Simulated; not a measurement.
An input:

```yaml
crystal:
  lattice:
    - [2.3903467482, 0.0, 0.0]
    - [-1.1951733741, 2.0701010078, 0.0]
    - [0.0, 0.0, 7.7809171321]
  atoms:
    - { symbol: Co, position: [1.0, 1.0, 0.0] }
    - { symbol: Co, position: [1.0, 1.0, 0.5] }
    - { symbol: Co, position: [0.3333333333, 0.6666666667, 0.25] }
    - { symbol: Co, position: [0.6666666667, 0.3333333333, 0.75] }
hamiltonian:
  xc: lda
  pseudopotentials:
    kind: paw
    paw:
      Co: "pseudopotentials/Co.paw"
basis:
  ecutwfc: 420
  fft_grid_basis: typed
kpoints:
  mp_grid: { grid: [17, 17, 5], shift: [0, 0, 0] }
magnetization:
  spin_polarized: false
scf:
  occupations: { method: fermi_dirac, width: 0.1 }
  lower_state_search: "off"
output:
  stress: true
  write_density: true
  write_potential: true
  elf: true
  volumetric_format: npy
```

and its output:

```
Warning: the record states the generating functional pbe (its physics header spells it `PBE`), which answers neither for hamiltonian.xc's functional nor for the lda family's — results may be inconsistent (PPs are generated against a specific XC)
Engine: dft, aarch64-unknown-linux-gnu
Pseudopotentials: kind: paw
Pseudopotential: Co, paw, valence charge 17, recommended cutoff 420 eV (normal) 
Functional definition: SPW92
  exchange = slater_x
  correlation = pw_c
Crystal: 4 atoms, lattice volume = 38.502 Å³
Basis set: ecut = 420 eV, 723 PW (Γ)
Bands: 41, of which v1, the nominal top of the filled ones, is band 34 counted from 1 (33 counted from 0)
Symmetry: 24 space group operations
Space group: P63/mmc (ITA 194), of the structure as read, at distance tolerance 3.4e-5 Å
k-points: 99 of 1445
Non-local potential: Co, projectors of the file, l = 0: 3, l = 1: 2, l = 2: 3, l = 3: 1
PAW form: soft (Blöchl's): semilocal exchange-correlation on the pseudo side does not see the compensation charge
PAW frozen core: Co, regenerated for the run's functional, and the local potential with it (the file was generated under x = pbe(κ = 0.804, μ = 0.2195149727645171), c = pbe(β = 0.06672455060314922))
PAW one-centre angular grid: Co, 590 points (default); XC on 64 Gauss nodes
Initial density: superposition of atomic densities (neutral atoms: chi_scale 0, normalization atom), corrected by the library's trained network
Initial wavefunctions: pseudopotential atomic-orbital guess
Functional: x = slater, c = lda
SCF iter   1: F=—  HF=-20250.830866 eV  |F-HF|=—  |Δ(HF+E_count)|=         —  Δρ=2.69e-2  dr2=1.45e-1  ethr=1.77e-3  ⟨swp⟩=5.2  Hψ=12228  notcnv=0  defer=7
SCF iter   2: F=—  HF=-20250.812834 eV  |F-HF|=—  |Δ(HF+E_count)|=   1.80e-2  Δρ=1.08e-2  dr2=2.96e-2  ethr=2.14e-4  ⟨swp⟩=3.0  Hψ=7008  notcnv=0  defer=12
SCF iter   3: F=—  HF=-20250.810491 eV  |F-HF|=—  |Δ(HF+E_count)|=   2.34e-3  Δρ=2.05e-3  dr2=1.32e-3  ethr=4.35e-5  ⟨swp⟩=1.0  Hψ=4047  notcnv=0  defer=12
SCF iter   4: F=—  HF=-20250.810412 eV  |F-HF|=—  |Δ(HF+E_count)|=   7.95e-5  Δρ=3.04e-4  dr2=1.37e-5  ethr=1.94e-6  ⟨swp⟩=1.5  Hψ=4361  notcnv=0  defer=12
SCF iter   5: F=—  HF=-20250.810438 eV  |F-HF|=—  |Δ(HF+E_count)|=   2.68e-5  Δρ=1.39e-4  dr2=2.16e-6  ethr=2.01e-8  ⟨swp⟩=2.4  Hψ=6719  notcnv=0  defer=12
SCF iter   6: F=—  HF=-20250.810438 eV  |F-HF|=—  |Δ(HF+E_count)|=   4.07e-7  Δρ=6.55e-5  dr2=5.27e-7  ethr=3.18e-9  ⟨swp⟩=2.4  Hψ=6989  notcnv=0  defer=12
SCF iter   7: F=-20250.810438 eV  HF=-20250.810438 eV  |F-HF|=2.74e-8  |Δ(HF+E_count)|=   1.78e-7  Δρ=1.41e-5  dr2=2.88e-8  ethr=1.47e-10  ⟨swp⟩=7.7  Hψ=29148  notcnv=0
SCF 1 converged in 7 iterations: F = -20250.810438 eV  dr2 = 2.88e-8
SCF converged after 7 iterations
Free energy (F): -20250.810438 eV
Harris-Foulkes:  -20250.810438 eV  (|F-HF|=2.74e-8)
Internal energy: -20250.522203 eV  (E = F + TS)
E sigma→0 (E₀):  -20250.666320 eV
Entropy (-TS):   -0.288235 eV (-72.059 meV/atom)
Fermi energy:    21.100341 eV
--- Per-component energies (eV) ---
  E_band       = -811.602926
  E_kinetic    = 1832.446338
  E_local      = -10648.395015  (includes V_loc(G=0)·N_el)
  E_nonlocal   = 1831.610712
  E_hartree    = 4476.629856
  E_xc         = -636.641548
  E_vxc        = -826.572926  (∫ρ·V_xc dr)
  E_paw        = -5807.234574  (= ΣΔE_a)
  E_vpaw       = -1953.962698  (= ΣTr[D̂ρ^β])
  E_aug_tail   = 0.000126  (compensation charges beyond the density's cutoff)
  E_ewald      = -11300.611099
  E_core_change = 1.673002  (= ΣΔE_core)
  E_smearing   = -0.288235  (= −TS)
  E_closure    = -0.000000  (closes the sum)
  Σ components = -20250.810438   (vs F -20250.810438, Δ=0.00e0)
--- Stress (GPa, compression-positive) ---
       -0.020926       0.000000      -0.000000
        0.000000      -0.020926      -0.000000
       -0.000000      -0.000000      -0.008337
  P = ⅓ Tr σ = -0.0167 GPa (-0.167 kbar)
--- Band table (eV; the first three rows and the last of 99) ---
  k-point 0: bands = ["-73.3971", "-73.3493", "-73.3457", "-73.2978", "-37.3064", "-37.0584", "-37.0349", "-36.8519", "-36.8519", "-36.8191", "-36.8191", "-36.8124", "-36.8124", "-36.7815", "-36.7795", "-36.7795", "11.4086", "13.8491", "13.8521", "15.7023", "18.4172", "18.4325", "18.8455", "18.8455", "18.8772", "18.8772", "18.9194", "19.1861", "19.1861", "19.2630", "19.2630", "20.1483", "20.1483", "20.5687", "20.5687", "20.8506", "20.8891", "20.8891", "21.4020", "21.4020", "28.8762"]
  k-point 1: bands = ["-73.3946", "-73.3629", "-73.3321", "-73.3002", "-37.2938", "-37.1282", "-36.9646", "-36.8502", "-36.8502", "-36.8274", "-36.8274", "-36.8041", "-36.8041", "-36.7946", "-36.7812", "-36.7812", "11.5191", "13.0605", "14.6239", "15.6709", "18.4934", "18.5389", "18.8682", "18.8682", "18.8823", "18.9032", "18.9032", "19.1490", "19.1490", "19.2218", "19.2218", "20.1948", "20.1948", "20.4933", "20.5250", "20.5250", "20.9558", "20.9558", "21.3621", "21.3621", "29.4451"]
  k-point 2: bands = ["-73.3876", "-73.3767", "-73.3183", "-73.3073", "-37.2573", "-37.2002", "-36.8912", "-36.8451", "-36.8451", "-36.8372", "-36.8372", "-36.8324", "-36.7943", "-36.7943", "-36.7863", "-36.7863", "11.8455", "12.3707", "15.2164", "15.5415", "18.6356", "18.7794", "18.9276", "18.9276", "18.9584", "18.9584", "18.9658", "19.0826", "19.0826", "19.1286", "19.1286", "19.7089", "20.3041", "20.3041", "20.4258", "20.4258", "21.1007", "21.1007", "21.2521", "21.2521", "30.8961"]
  k-point 98: bands = ["-73.2793", "-73.2787", "-73.2733", "-73.2727", "-37.1871", "-37.1814", "-37.1666", "-37.1494", "-37.0950", "-37.0818", "-37.0615", "-37.0420", "-36.9461", "-36.9181", "-36.9001", "-36.8988", "16.9249", "16.9677", "17.1450", "17.2110", "17.3236", "17.4283", "17.4885", "17.5427", "18.4250", "18.4934", "18.5168", "18.6042", "19.7969", "19.8440", "20.4321", "20.4872", "21.1587", "21.2367", "21.3687", "21.3968", "26.4615", "26.6299", "27.5040", "27.5079", "28.8453"]
```

Timing: the run behind this (4 atoms in its input) took 8.9 s of wall time on 2 threads (processor not recorded). The program was a development build.
